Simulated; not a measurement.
Y: pressure and energy above lowest point against volume per atom

Results calculated with a development build, not measured. Equation of state of a cubic crystal from periodic Kohn-Sham density functional theory without spin; pressure corrected for the finite basis.

Cell of the first row (space group Fm-3m, No. 225):
```
cell vectors (Å)
   0.0000     2.4806     2.4806
   2.4806     0.0000     2.4806
   2.4806     2.4806     0.0000
atoms (fractions of the cell vectors)
Y   0.00000  0.00000  0.00000
```

Settings of every row: formula Y; structure type fcc; functional PBE; spin treatment none; k mesh 37x37x37; occupation method fermi-dirac; occupation width 0.061225619 eV; wave cutoff 420 eV; datasets soft-1 PAW; density cutoff ratio 4.

Limits: a cubic model structure, not a phase known at ambient conditions.

```csv
row,volume per atom (Å³),pressure (GPa),energy above lowest point (meV/atom)
1,30.529,2.652,15.37
2,31.179,1.687,6.6
3,31.828,0.802,1.58
4,32.478,-0.01,0
5,33.127,-0.756,1.57
6,33.777,-1.441,6.05
7,34.427,?,?
```

Question: what pressure and energy above lowest point should row 7 give?

Worked fit of pressure. Take u = (V_r/V)^(2/3) − 1 with V_r = 32.153 Å³ an atom, which is twice the finite (Eulerian) strain; such expansions in the strain, on which the Birch-Murnaghan equation of state is built, carry the rest volume and the bulk modulus. The shown rows have u = 0.03516, 0.02072, 0.0068, -0.00668, -0.0197, -0.03232. Least squares give pressure = 0.3871 + 60.321 × u + 116.41 × u² GPa; a straight line predicts inner rows, each left out in turn, worse (root mean square 0.051 against 0.00074 GPa). The rows lie off it by 0.000, 0.000, -0.001, 0.001, 0.000, 0.000. The pressure vanishes at u = -0.0065, or V = 32.47 Å³ an atom, and there the bulk modulus at fixed shape and fractions is B = −V dP/dV = (2/3)(1 + u) dP/du = 39 GPa. The withheld row has u = -0.04453, so the fit gives 0.3871 + 60.321 × (-0.04453) + 116.41 × (-0.04453)² = -2.068 GPa.

The calculation gave -2.07 GPa. The fit lies 0.002 GPa (0.042 % of the column's range) above it; its largest miss of a shown row is 0.001 GPa. This row lies beyond the range of the fit.

Worked fit of energy above lowest point. Take u = (V_r/V)^(2/3) − 1 with V_r = 32.153 Å³ an atom, which is twice the finite (Eulerian) strain; such expansions in the strain, on which the Birch-Murnaghan equation of state is built, carry the rest volume and the bulk modulus. The shown rows have u = 0.03516, 0.02072, 0.0068, -0.00668, -0.0197, -0.03232. Least squares give energy above lowest point = 0.378 + 116.67 × u + 8929.7 × u² − 3417 × u³ meV/atom; a parabola predicts inner rows, each left out in turn, worse (root mean square 0.042 against 0.0041 meV/atom). All shown rows lie on it to the printed digit. Its lowest point lies at u = -0.0065, or V = 32.47 Å³ an atom, and the curvature there gives the bulk modulus at fixed shape and fractions, B = (4/9)(1 + u)² E″(u)/V = 38.9 GPa. The withheld row has u = -0.04453, so the fit gives 0.378 + 116.67 × (-0.04453) + 8929.7 × (-0.04453)² − 3417 × (-0.04453)³ = 13.19 meV/atom.

The calculation gave 13.18 meV/atom. The fit lies 0.01 meV/atom (0.065 % of the column's range) above it, one unit of the last digit. This row lies beyond the range of the fit.
